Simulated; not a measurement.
Method: DFT PBE, scalar-relativistic, plane waves, PAW. All cells share a 420 eV cutoff and Γ-centred k meshes spaced about 0.3 Å⁻¹ or finer (0.25 for metals, 2π included). No spin polarisation in the final relaxations.

These are static total energies at zero pressure. All come from trial cells, and lower structures may exist.

Question: Which of these relaxed structures of Mg5Te2 is the lowest in energy?
A. Space group P-3m1 (No. 164), trigonal, a = 4.243 Å, c = 12.381 Å. Mg on a site of symmetry 3m is surrounded by 3 Te at 2.98 Å, 3 Mg at 3.11 Å and 1 Mg at 3.59 Å; Mg on a second site of symmetry 3m is surrounded by 6 Mg at 2.97–3.11 Å, 1 Mg at 3.59 Å and 1 Te at 3.61 Å; Mg on a site of symmetry -3m has 6 Te at 3.01 Å; Te has 6 Mg at 2.98–3.01 Å and 1 Mg at 3.61 Å.
B. Space group R3m (No. 160), trigonal, a = 6.071 Å, c = 17.183 Å. Around Mg on a site of symmetry m lie 3 Te at 2.96–3.04 Å and 7 Mg at 2.99–3.37 Å; around Mg on a site of symmetry 3m lie 9 Mg at 3.35–3.51 Å and 3 Te at 3.54 Å; around Mg on a second site of symmetry 3m lie 1 Te at 2.82 Å, 3 Mg at 3.21 Å, 3 Mg at 3.51 Å and 3 Te at 3.57 Å; Te on its first site is surrounded by 3 Mg at 2.96 Å, 6 Mg at 3.54–3.57 Å and 1 Te at 3.56 Å; 1 more site not described.
C. Space group P4/mmm (No. 123), tetragonal, a = 6.363 Å, c = 4.503 Å. Mg on a site of symmetry m2m is surrounded by 6 Mg at 3.07–3.29 Å and 4 Te at 3.18 Å; Mg on a site of symmetry 4/mmm has 4 Te at 3.18 Å and 8 Mg at 3.24 Å; around Te lie 10 Mg at 3.18 Å.

Answer: A. It has space group P-3m1 (No. 164); the next, B, with space group R3m (No. 160), lies 36 meV/atom higher. Counting Mg atoms around Te (those within 1.25 times the shortest such distance or 1.15 times the sum of covalent radii; a plus sign parts nearer from farther groups; a slash parts the counts of unlike sites), the lowest has Te 6+1 and the next has Te 7/3+6.

Spin–orbit coupling, which can matter for Te, is left out. The P-3m1 cell has imaginary phonons, to 85i cm⁻¹ on its k mesh, which in a cell without a gap can be an artefact. Without a clear test, and held by symmetry: R3m and P4/mmm. Some structure types and database cells were kept out of the candidates from the start, so a known form may be missing.

Time and hardware: 6 of the runs behind this (PBE cell relaxation; inputs of 7 atoms) took 44 s to 5.1 min of wall time each (median 1.8 min), on one thread of Intel Xeon at 2.7 GHz. Launch command: `dft run input.yaml --threads 1 --pin off --max-ram 2560MiB --backend cpu --events-out ev --progress --plain --runs-dir out`. The hosts were shared with other jobs. The program was a development build.
